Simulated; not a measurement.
Single sheet of Nb2NF2 (a trial structure of the M2XT2 hcp type):

```
CELL_PARAMETERS angstrom
2.95143 0.00000 0.00000
-1.47572 2.55602 0.00000
0.00000 0.00000 35.06824
ATOMIC_POSITIONS crystal
Nb 0.33333 0.66667 0.52307
Nb 0.66667 0.33333 0.44647
N 0.00000 0.00000 0.48477
F 0.00000 0.00000 0.56486
F 0.00000 0.00000 0.40468
```

Computed with DFT PBE+D3(BJ), scalar-relativistic, plane waves, PAW. Settings: cutoff 420 eV, Γ-centred mesh 15×15×1 on the computed 10-atom cell, Gaussian smearing of 0.10 eV; no spin polarisation. No periodic images along c.

Two copies are stacked at this cell; shifts count in fractions of a and b, turns are about the origin, and heights relax. Binding counts from two free sheets, negative where bound; one atom of each layer keeps its place in the plane.

(1) What binding, spacing and gap does each stacking have?

Spin polarisation was left out, and a magnetic state may lie lower.

Results:

(1)
```
                                                       stacking binding (meV/Å²) centre to centre (Å) between outer atoms (Å) gap (mesh and path)
                                  Upper layer shifted by (0, 0)             -20.9                  8.38                     2.77  none (metal or semimetal)
                          Upper layer shifted by (0.333, 0.667)             -27.2                  7.95                     2.34  none (metal or semimetal)
                          Upper layer shifted by (0.667, 0.333)             -26.7                  7.96                     2.35  none (metal or semimetal)
                                Upper layer shifted by (0.5, 0)             -25.7                  8.03                     2.43  none (metal or semimetal)
        Upper layer turned by 180 degrees and shifted by (0, 0)             -20.8                  8.38                     2.77  none (metal or semimetal)
Upper layer turned by 180 degrees and shifted by (0.333, 0.667)             -27.0                  7.95                     2.35  none (metal or semimetal)
Upper layer turned by 180 degrees and shifted by (0.667, 0.333)             -27.0                  7.94                     2.34  none (metal or semimetal)
      Upper layer turned by 180 degrees and shifted by (0.5, 0)             -25.7                  8.03                     2.43  none (metal or semimetal)
```

Wall times, where recorded: PBE+D3(BJ) cell relaxation (5 atoms), 50 s on one thread; PBE+D3(BJ) relaxation (8 runs, 10 atoms), 2.5 to 9.8 min each on 2 threads. The processor wasn't recorded. Launch command of the longest: `dft run input.yaml --threads 2 --pin off --max-ram 6144MiB --backend cpu --events-out ev --progress --plain --runs-dir out`. Each time covers all that its run computed. The program was a development build.
